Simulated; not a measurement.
Al4SbN3, ordered on the zincblende lattice (Cm) with 8 atoms a cell, relaxed with r2SCAN. It is monoclinic, Cm (No. 8); conventional cell a = 11.285 Å, b = 3.275 Å, c = 6.040 Å, β = 99.9°, 13.74 Å³ an atom. N has 4 Al at 1.92–2.12 Å; N has 4 Al at 1.87–2.16 Å; N has 4 Al at 1.89–1.98 Å; Sb has 4 Al at 2.48–2.54 Å and 2 Sb at 3.27 Å; Al has 3 N at 2.00–2.16 Å and 1 Sb at 2.54 Å; Al has 4 N at 1.97–2.12 Å; Al has 3 N at 1.90–1.92 Å and 1 Sb at 2.48 Å; Al has 2 N at 1.87–1.89 Å and 2 Sb at 2.52 Å.

```
N Sb Al
1.0
     5.64252   -1.63749   -0.00649
     5.64252    1.63749   -0.00649
    -1.03279    0.00000    5.95081
N Sb Al
3 1 4
Cartesian
  0.1101 0.0000 0.1477
  4.9892 0.0000 2.8150
  8.1843 0.0000 1.4812
  2.1235 0.0000 4.5161
  4.6291 0.0000 4.9420
  10.1295 0.0000 1.8324
  1.9372 0.0000 0.7306
  6.8596 0.0000 2.8263
```

The questions ask for values computed with a plane-wave code on this geometry. Note: simulated data, non-magnetic, for a generated structure that need not be the stable one.

(1) Is there a gap with r2SCAN, and of what kind?

(2) What does PBE give for the gap (8×8×4 mesh)?

(3) How does the gap change from r2SCAN to PBE+SOC (8×8×4)?

(4) What do these levels agree on?

Results:

(1) r2SCAN gives no gap: the lowest nominally empty band dips 1.63 eV below the top of the last filled one (its bottom at L₂, the top at A), so the cell is a metal or semimetal at this level.

(2) With PBE the bands overlap by 1.64 eV (counted from 1, band 21 peaks at A and band 22 bottoms out at L₂): no gap.

(3) With PBE+SOC the bands overlap by 1.63 eV (counted from 1, band 42 peaks at A and band 43 bottoms out at L₂): no gap. Spin-orbit coupling itself accounts for +0.013 eV.

(4) No level opens a gap, but no hybrid is among them, and semilocal functionals can close a real gap.

Only the levels marked +SOC include spin-orbit coupling.

Run times: 5 timed runs behind this (inputs of 8 atoms) took 9.9 to 87 s of wall time each (median 51 s), on 4 threads of Arm Neoverse V1. For example: PBE band structure, 9.9 s; r2SCAN single point, 19 s; PBE relaxation, 73 s; r2SCAN relaxation, 87 s. Launch command: `dft run input.yaml --threads 4 --pin off --max-ram 6451MiB --backend cpu --events-out ev --progress --plain --runs-dir out`. The times give a sense of scale, and aren't a controlled comparison. The hosts were shared with other jobs. The program was a development build.
